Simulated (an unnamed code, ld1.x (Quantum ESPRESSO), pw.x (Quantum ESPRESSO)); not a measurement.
**From atom to crystal: PAW potential for palladium (Pd)**

Pd, PAW, made with ld1.x (Quantum ESPRESSO) 7.5 (LDA (PW92), scalar-relativistic). Core [Ar] 3d10, reference 4s2 4p6 4d7 5s0 5p0 (charge +3). Waves: 4s (bound): rcut 1.20, rcutus 1.30 bohr; 5s (bound, empty): rcut 1.20, rcutus 1.30 bohr; 4p (bound): rcut 1.35, rcutus 1.70 bohr; 5p (bound, empty): rcut 1.35, rcutus 1.70 bohr; 4d (bound): rcut 1.35, rcutus 1.40 bohr; 4d channel at 1.05 Ry: rcut 1.35, rcutus 1.40 bohr. Local part: all-electron potential smoothed inside 1.05 bohr (lloc = -1). Core correction: Bessel-smoothed model core inside 1.25 bohr. Augmentation charge: PSQ, inside the norm-conserving radii.

Atomic tests: configuration tests: test run stopped at test 8 of 9 (negative rho); lowest eigenvalue of the overlap operator: -0.16 (p channel); it is negative, so in a basis up to 400 Ry S is not positive definite; density cutoff estimated by the generator: 242 Ry.

Crystal test: fcc Pd in pw.x 7.5, no spin, 15³ k-points, Fermi–Dirac smearing 0.01 Ry, cutoffs 110/880 Ry. The lattice is a test structure that the element need not adopt, and mesh and smearing are coarse.

pw.x input:

```
&control
  calculation='scf', prefix='x', pseudo_dir='./', outdir='./tmp', tstress=.true., disk_io='none'
/
&system
  ibrav=0, nat=1, ntyp=1, ecutwfc=110, ecutrho=880, nbnd=17,
  occupations='smearing', smearing='fd', degauss=0.01
/
&electrons
  conv_thr=1e-09, mixing_beta=0.4, electron_maxstep=70
/
ATOMIC_SPECIES
Pd 1.0 Pd.UPF
CELL_PARAMETERS angstrom
  0.00000000 1.92348506 1.92348506
  1.92348506 0.00000000 1.92348506
  1.92348506 1.92348506 0.00000000
ATOMIC_POSITIONS crystal
Pd 0.0000 0.0000 0.0000
K_POINTS automatic
15 15 15 0 0 0
```

```bash
pw.x < Pd.scf.in > Pd.scf.out
```

How does the run end?

Failed (cdiaghg: S matrix not positive definite). The atomic test gives a lowest overlap eigenvalue of -0.16 in the p channel. The ghost test of this file was not conclusive. Its overlap operator is not positive definite. Atomic configuration tests: test run stopped at test 8 of 9 (negative rho). The log shows:

```
Message from routine setup:
     using ibrav=0 with symmetry is DISCOURAGED, use correct ibrav instead
     lattice parameter (alat)  =       5.1405  a.u.
     unit-cell volume          =      96.0490 (a.u.)^3
     number of electrons       =        18.00
     number of Kohn-Sham states=           17
     kinetic-energy cutoff     =     110.0000  Ry
     charge density cutoff     =     880.0000  Ry
     scf convergence threshold =      1.0E-09
     Exchange-correlation= SLA  PW   NOGX NOGC
     number of k points=   120  Fermi-Dirac smearing, width (Ry)=  0.0100
     iteration #  1     ecut=   110.00 Ry     beta= 0.40
     Error in routine cdiaghg (62):
     S matrix not positive definite
```
